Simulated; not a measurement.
# SiC (rocksalt type): the cost of one run

Method: DFT r²SCAN, with the methods named in each step.

### 1 The system as given

Symmetry: Fm-3m, No. 225, cubic system. The conventional cell has a = 4.028 Å, b = 4.028 Å, c = 4.028 Å, α = 90.00°, β = 90.00°, γ = 90.00°. Si (site symmetry m-3m) has 6 C at 2.01 Å as nearest neighbours. C (site symmetry m-3m) has 6 Si at 2.01 Å as nearest neighbours.

As a file:

```cif
data_structure
_symmetry_space_group_name_H-M 'Fm-3m'
_symmetry_Int_Tables_number 225
_cell_length_a 4.0282
_cell_length_b 4.0282
_cell_length_c 4.0282
_cell_angle_alpha 90.000
_cell_angle_beta 90.000
_cell_angle_gamma 90.000
_cell_volume 65.36
loop_
_atom_site_label
_atom_site_type_symbol
_atom_site_symmetry_multiplicity
_atom_site_Wyckoff_symbol
_atom_site_fract_x
_atom_site_fract_y
_atom_site_fract_z
_atom_site_occupancy
Si1 Si 4 a 0.00000 0.00000 0.00000 1
C1 C 4 b 0.50000 0.00000 0.00000 1
```

The file gives the conventional cell by its symmetry; the runs use the cell typed in the input.

Whether this phase is the stable one at these pressures isn't tested.

Atoms are numbered in the order of the input: Si1, C2.

### 2 The reference volume, LAPW

input.yaml reads:

```yaml
crystal:
  lattice:
    - [0.0, 2.0140760365, 2.0140760365]
    - [2.0140760365, 0.0, 2.0140760365]
    - [2.0140760365, 2.0140760365, 0.0]
  atoms:
    - { symbol: Si, position: [0.0, 0.0, 0.0] }
    - { symbol: C, position: [0.5, 0.5, 0.5] }
kpoints:
  mp_grid: { grid: [17, 17, 17] }
  band_path:
    path:
      - [0.0, 0.0, 0.0]
      - [0.5, 0.0, 0.5]
      - [0.625, 0.25, 0.625]
      - [0.375, 0.375, 0.75]
      - [0.0, 0.0, 0.0]
      - [0.5, 0.5, 0.5]
      - [0.5, 0.25, 0.75]
      - [0.5, 0.0, 0.5]
    npoints: 14
scf:
  occupations: { method: fermi_dirac, width: 0.1 }
hamiltonian:
  xc: r2scan
  pseudopotentials: { kind: all_electron, lapw: { basis_error: 0.001 } }
output:
  forces: true
  stress: true
  eigenvalues: true
  populations: true
  dos: { projected: true, de: 0.2, e_range: [-14, 8] }
```

The run is started by

```bash
$ dft run input.yaml --threads 1 --pin off --max-ram 2048MiB --backend cpu --events-out ev --progress --plain --runs-dir out
```

What time and memory should one allow on 1 thread of Intel Xeon Platinum 8375C at 2.90GHz (Ice Lake), shared host?

About 18 s, with a peak of 0.42 GiB.
